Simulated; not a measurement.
## ZrSi₂ in the MoSi2-type structure

The computed numbers are results of PBE, scalar-relativistic (no spin polarisation) in a plane-wave PAW code at 420 eV, 14×14×14 k-mesh, Gaussian smearing of 0.05 eV. The datasets are the program's generated set soft_2.

```
CELL_PARAMETERS angstrom
-1.64386 1.64386 4.58521
1.64386 -1.64386 4.58521
1.64386 1.64386 -4.58521
ATOMIC_POSITIONS crystal
Zr 0.00000 0.00000 0.00000
Si 0.31004 0.31004 0.00000
Si 0.68996 0.68996 0.00000
```

The start was a prototype's sites filled with these elements. The Crystallography Open Database lists the compound in space group Cmcm, so this is a trial structure.

The geometry was relaxed with PBE and stays fixed; the gap of the first row includes a band path, the others are on their meshes. A negative pressure means that the level wants a smaller cell.

```json
{"level": "PBE", "k-mesh": "14×14×14", "gap (eV)": "metal", "P (GPa)": "0.0", "rough cost (core-min)": "–"}
```

(1) What do the gap and the pressure become under r²SCAN (14×14×14, 500 eV)?

(2) Give the gap and the pressure for PBEsol (14×14×14).

(3) And under LDA (14×14×14): gap, pressure?

(4) Give the gap and the pressure for PBE with spin–orbit coupling (14×14×14).

Answers:

(1) Gap zero (metallic), pressure -1.0 GPa; cost about 40 core-seconds.

(2) Gap zero (metallic), pressure -3.6 GPa; cost of the order of 12 core-seconds.

(3) Gap zero (metallic), pressure -5.9 GPa; cost of the order of 11 core-seconds.

(4) Gap zero (metallic), pressure 0.0 GPa; cost roughly 100 core-seconds.

**Why the levels differ.**

To first order a pressure P at this geometry moves the equilibrium volume by ΔV/V ≈ P/B0, with B0 = 128 GPa from PBE's equation of state: r²SCAN −0.98/128.4 = −0.8 %, about 16.4 Å³/atom; PBEsol −3.58/128.4 = −2.8 %, about 16.1 Å³/atom; LDA −5.93/128.4 = −4.6 %, about 15.8 Å³/atom (from 16.52). These are estimates, not relaxations.

The pressures rise from LDA over PBEsol to PBE. The gradient terms favour an uneven density and so weaken the binding; PBEsol's are smaller than PBE's, and LDA has none.

Pressures are a third of the stress tensor's trace; costs are rough, on shared cores (Arm Neoverse V1).
